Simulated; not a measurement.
# Two self-consistent states of FeP, rocksalt type

An SCF can end in more than one state. Here FeP, rocksalt type, a known structure type filled with other elements, at an estimated volume, is run from each state found earlier: which lies lowest, and what else changes?

Program: an electronic-structure code. Level of theory: DFT, r2SCAN, with U_eff = 5.73 eV on Fe d, plane waves, PAW. These are calculated values, not measurements.

### 1 Geometry

Symmetry: Fm-3m, No. 225, cubic system. The conventional cell has a = 4.979 Å, b = 4.979 Å, c = 4.979 Å, α = 90.00°, β = 90.00°, γ = 90.00°. Fe (site symmetry m-3m) has 6 P at 2.49 Å as nearest neighbours. P (site symmetry m-3m) is surrounded by 6 Fe at 2.49 Å.

Structure file:

```
Fe P
1.0
     0.00000    2.48933    2.48933
     2.48933    0.00000    2.48933
     2.48933    2.48933    0.00000
Fe P
1 1
Direct
  0.00000 0.00000 0.00000
  0.50000 0.50000 0.50000
```

The states: A, Fe1 up, P2 down (collinear spin); B, Fe1 up (collinear spin). Each run reads its own saved solution as saved_state.

### 2 State A: the run

input.yaml

```yaml
crystal:
  lattice:
    - [0.0, 2.48933183, 2.48933183]
    - [2.48933183, 0.0, 2.48933183]
    - [2.48933183, 2.48933183, 0.0]
  atoms:
    - { symbol: Fe, position: [0.0, 0.0, 0.0], spin: 5.0 }
    - { symbol: P, position: [0.5, 0.5, 0.5] }
  symmetry: { detect: false, time_reversal: true }
kpoints:
  mp_grid: { grid: [8, 8, 8], shift: [0, 0, 0] }
  band_path:
    path:
      - [0.0, 0.0, 0.0]
      - [0.5, 0.0, 0.5]
      - [0.625, 0.25, 0.625]
      - [0.375, 0.375, 0.75]
      - [0.0, 0.0, 0.0]
      - [0.5, 0.5, 0.5]
      - [0.5, 0.25, 0.75]
      - [0.5, 0.0, 0.5]
    npoints: 8
magnetization:
  spin_polarized: true
scf:
  occupations: { method: fermi_dirac }
  lower_state_search: "off"
  max_iter: 200
hamiltonian:
  pseudopotentials: { kind: paw }
  xc: r2scan
  hubbard:
    projectors: all-electron-ortho-atomic
    sites: [{ species: Fe, l: d, u_eff: 5.73 }]
basis:
  ecutwfc: 500
  fft_grid_basis: typed
output:
  forces: true
  stress: true
  eigenvalues: true
  bader: true
  populations: true
  elf: true
  write_potential: true
  volumetric_format: npy
  dos:
    e_range: [-12, 8]
    de: 0.05
    projected: { site_lists: { Fe: [Fe], P: [P] } }
checkpoint:
  read: saved_state
```

Log, cut to the lines that bear on the results:

```text
Warning: RAYON_NUM_THREADS=1 ignored (pool sized by the plan → 1); use --threads N
Fe: projections on atomic orbitals take those of the free atom [Ne] 3s2 3p6 3d6 4s2, of charge +0.00 (hamiltonian.pseudopotentials.projection_atoms); the dataset's partial waves leave at most 1.1e-6 of an orbital's norm unspanned inside its sphere
P: projections on atomic orbitals take those of the free atom [Ne] 3s2 3p3, of charge +0.00 (hamiltonian.pseudopotentials.projection_atoms); the dataset's partial waves leave at most 1.0e-7 of an orbital's norm unspanned inside its sphere
[...]
Pseudopotentials: kind: paw
Pseudopotential: Fe, paw, valence charge 16, recommended cutoff 500 eV (meta_gga), Fe.paw
Pseudopotential: P, paw, valence charge 5, recommended cutoff 500 eV (meta_gga), P.paw
Functional definition: r2SCAN
[...]
Crystal: 2 atoms, lattice volume = 30.852 Å³
Basis set: ecut = 500 eV, 749 PW (Γ), exchange–correlation on 108×108×108 points (64 copies of the dense FFT grid, shifted against one another)
Bands: 17, of which v1, the nominal top of the filled ones, is band 11 counted from 1 (10 counted from 0)
Symmetry: 1 space group operations
k-points: 260 of 512 (time reversal used)
[...]
Starting moments: Σ|m| = 5 μB on 1 of 2 sites; this step starts from the density that it was given
[...]
SCF converged after 10 iterations
Magnetization: 3.0884 μB (12.0442 up, 8.9558 down)
Absolute magnetization: 3.9896 μB (∫|ρ↑−ρ↓|, with the PAW one-centre terms)
Spin contamination: 0.4397 ħ² per cell (⟨S²⟩ above its minimum at these occupations)
Per-site moments (μB) at R_I (Å): [(3.4094762817502926, 1.0268493798749998), (-0.3230002819067648, 1.0268493798749998)]
Free energy (F): -5242.758443 eV
[...]
E sigma→0 (E₀):  -5242.749795 eV
Entropy (-TS):   -0.017296 eV (-8.648 meV/atom)
Fermi energy:    11.484305 eV
[...]
--- Forces (eV/Å), atoms counted from 1 ---
  atom   1  Fe     0.00000000    -0.00000000    -0.00000002
  atom   2  P     -0.00000001     0.00000000     0.00000000
[...]
--- Stress (GPa, compression-positive) ---
       10.746279      -0.000634      -0.000688
       -0.000437       8.057304      -0.761909
       -0.000567      -0.761908       8.058386
  P = ⅓ Tr σ = 8.9540 GPa (89.540 kbar)
--- Band table (eV; the first three rows and the last of 520) ---
  k-point 0 ↑: bands = ["-82.0746", "-47.8364", "-46.2443", "-46.1777", "-1.6133", "3.8425", "3.9282", "4.3514", "4.7377", "5.5823", "12.7302", "12.7416", "12.8559", "18.5955", "20.9909", "21.0731", "21.4048"]
[...]
Occupation matrices written to <dir>
--- Löwdin populations: 2 sites ---
  site symbol       q [e]    m [muB]
     0     Fe     14.9817     3.5483
     1      P      5.8761    -0.4829
  spilling = 0.006773 (of n_electrons = 21.000000)
--- Bader charges: 2 sites ---
  site symbol  charge [e]  shift [e]    m [muB]
     0     Fe      0.9675     0.0044     3.5142
     1      P     -0.9675     0.0044    -0.4258
  estimated error of the sums over rays = 2.7e-4 e
```

Wall time 1.8 min (1 thread of an Arm CPU, shared host); peak memory 0.73 GiB.

### 3 State A: levels and charges

States per cell by energy window, from dos.tsv and pdos.tsv (tetrahedra; eV from the Fermi level):

```tsv
from	to	total	up	down	Fe s	Fe d	P p
-8.0	-7.0	2.76	2.76	0.00	0.02	2.54	0.18
-7.0	-6.0	1.23	1.16	0.07	0.02	1.01	0.16
-6.0	-5.0	1.50	0.96	0.55	0.05	0.94	0.43
-5.0	-4.0	0.76	0.20	0.56	0.04	0.29	0.37
-4.0	-3.0	1.14	0.51	0.63	0.07	0.47	0.51
-3.0	-2.0	1.31	0.40	0.90	0.07	0.39	0.77
-2.0	-1.0	1.47	0.46	1.01	0.03	0.35	1.02
-1.0	0.0	0.74	0.49	0.25	0.02	0.10	0.57
0.0	1.0	0.49	0.46	0.03	0.01	0.03	0.41
1.0	2.0	0.52	0.42	0.11	0.01	0.11	0.37
2.0	3.0	1.24	0.11	1.13	0.09	0.90	0.14
3.0	4.0	1.63	0.08	1.55	0.11	1.26	0.13
4.0	5.0	1.10	0.17	0.93	0.12	0.69	0.13
```

Gathered by element (positive charge: electrons given up): Löwdin charges also hold the electrons that the projection spills.

```tsv
element	atoms	Bader charge (e)	Bader volume (Å³)	Löwdin charge (e)	Bader moment, size (μB)
Fe	1	+0.97	10.9	+1.02	3.51
P	1	-0.97	20.0	-0.88	0.43
```

The Löwdin projection spills 0.7 % of the electrons and depends on the orbitals chosen; where it disagrees with Bader's partition, neither is an observable.

Occupation eigenvalues of the Hubbard shells:

```tsv
atom	shell	spin	eigenvalues
Fe1	d	up	0.96 0.96 0.99 1.00 1.00
Fe1	d	down	0.04 0.04 0.16 0.21 0.98
```

The main site moments: Fe1 up, P2 down.

### 4 Run from state B

Changes to input.yaml since step 2:

```diff
@@ -8,16 +8,4 @@
     - { symbol: P, position: [0.5, 0.5, 0.5] }
-  symmetry: { detect: false, time_reversal: true }
 kpoints:
   mp_grid: { grid: [8, 8, 8], shift: [0, 0, 0] }
-  band_path:
-    path:
-      - [0.0, 0.0, 0.0]
-      - [0.5, 0.0, 0.5]
-      - [0.625, 0.25, 0.625]
-      - [0.375, 0.375, 0.75]
-      - [0.0, 0.0, 0.0]
-      - [0.5, 0.5, 0.5]
-      - [0.5, 0.25, 0.75]
-      - [0.5, 0.0, 0.5]
-    npoints: 8
 magnetization:
```

Log, cut to the lines that bear on the results:

```text
Warning: RAYON_NUM_THREADS=1 ignored (pool sized by the plan → 1); use --threads N
Fe: projections on atomic orbitals take those of the free atom [Ne] 3s2 3p6 3d6 4s2, of charge +0.00 (hamiltonian.pseudopotentials.projection_atoms); the dataset's partial waves leave at most 1.1e-6 of an orbital's norm unspanned inside its sphere
P: projections on atomic orbitals take those of the free atom [Ne] 3s2 3p3, of charge +0.00 (hamiltonian.pseudopotentials.projection_atoms); the dataset's partial waves leave at most 1.0e-7 of an orbital's norm unspanned inside its sphere
[...]
[... 4 set-up lines as earlier in the session ...]
[...]
Crystal: 2 atoms, lattice volume = 30.852 Å³
[...]
--- Forces (eV/Å), atoms counted from 1 ---
  atom   1  Fe    -0.00000000     0.00000000     0.00000000
  atom   2  P      0.00000000    -0.00000000    -0.00000000
[...]
--- Stress (GPa, compression-positive) ---
        6.819626       0.000000      -0.000000
        0.000000       6.819626       0.000000
       -0.000000       0.000000       6.819626
  P = ⅓ Tr σ = 6.8196 GPa (68.196 kbar)
--- Band table (eV; the first three rows and the last of 58) ---
  k-point 0 ↑: bands = ["-81.1921", "-45.9108", "-45.9108", "-45.9108", "-1.8991", "4.7219", "4.7219", "4.7219", "5.9092", "5.9092", "12.4132", "12.4132", "12.4132", "18.3957", "20.9388", "20.9388", "20.9388"]
[...]
Occupation matrices written to <dir>
--- Löwdin populations: 2 sites ---
  site symbol       q [e]    m [muB]
     0     Fe     15.0784     3.3640
     1      P      5.7601     0.0258
  spilling = 0.007692 (of n_electrons = 21.000000)
--- Bader charges: 2 sites ---
  site symbol  charge [e]  shift [e]    m [muB]
     0     Fe      0.8058     0.0029     3.3712
     1      P     -0.8058     0.0029     0.0305
  estimated error of the sums over rays = 6.4e-4 e
```

Wall time 25 s (1 thread of an Arm CPU, shared host); peak memory 0.41 GiB.

### 5 State B: levels and charges

States per cell by energy window, from dos.tsv and pdos.tsv (tetrahedra; eV from the Fermi level):

```tsv
from	to	total	up	down	Fe s	Fe d	P p
-8.0	-7.0	1.70	1.70	0.00	0.02	1.45	0.21
-7.0	-6.0	2.25	2.21	0.04	0.01	2.04	0.19
-6.0	-5.0	1.67	0.99	0.68	0.08	0.89	0.65
-5.0	-4.0	0.84	0.38	0.45	0.06	0.26	0.47
-4.0	-3.0	1.72	0.44	1.27	0.04	0.77	0.81
-3.0	-2.0	0.91	0.47	0.44	0.04	0.28	0.51
-2.0	-1.0	0.63	0.51	0.12	0.03	0.09	0.46
-1.0	0.0	1.18	0.48	0.70	0.05	0.43	0.59
0.0	1.0	0.96	0.44	0.52	0.03	0.29	0.55
1.0	2.0	0.83	0.34	0.49	0.02	0.25	0.48
2.0	3.0	0.62	0.04	0.58	0.03	0.32	0.18
3.0	4.0	0.86	0.11	0.75	0.10	0.56	0.07
4.0	5.0	2.26	0.24	2.02	0.16	1.75	0.14
```

Gathered by element (positive charge: electrons given up): Löwdin charges also hold the electrons that the projection spills.

```tsv
element	atoms	Bader charge (e)	Bader volume (Å³)	Löwdin charge (e)	Bader moment, size (μB)
Fe	1	+0.81	11.1	+0.92	3.37
P	1	-0.81	19.7	-0.76	0.03
```

Löwdin charges rest on a small set of atomic orbitals that misses 0.8 % of the electrons, so they need not add up to the cell's charge and can differ from Bader's even in sign.

Eigenvalues of the corrected shells' occupation matrices:

```tsv
atom	shell	spin	eigenvalues
Fe1	d	up	0.94 0.94 1.00 1.00 1.00
Fe1	d	down	0.03 0.03 0.03 0.73 0.73
```

The main site moments: Fe1 up.

### 6 Comparison

```tsv
state	free energy (meV/atom)	largest site moment (μB)	size of the net moment (μB/cell)	gap (eV)	pressure (GPa)	largest force (eV/Å)	SCF cycles
A	0.0	3.41	3.09	metal	9.0	0.00	10
B	138.5	3.22	3.40	metal	6.8	0.00	23
```

What this shows: State A wins by 138.5 meV per atom over B. At the same volume their pressures differ by 2.1 GPa. Every run converged, so convergence alone does not show that a state is the lowest.
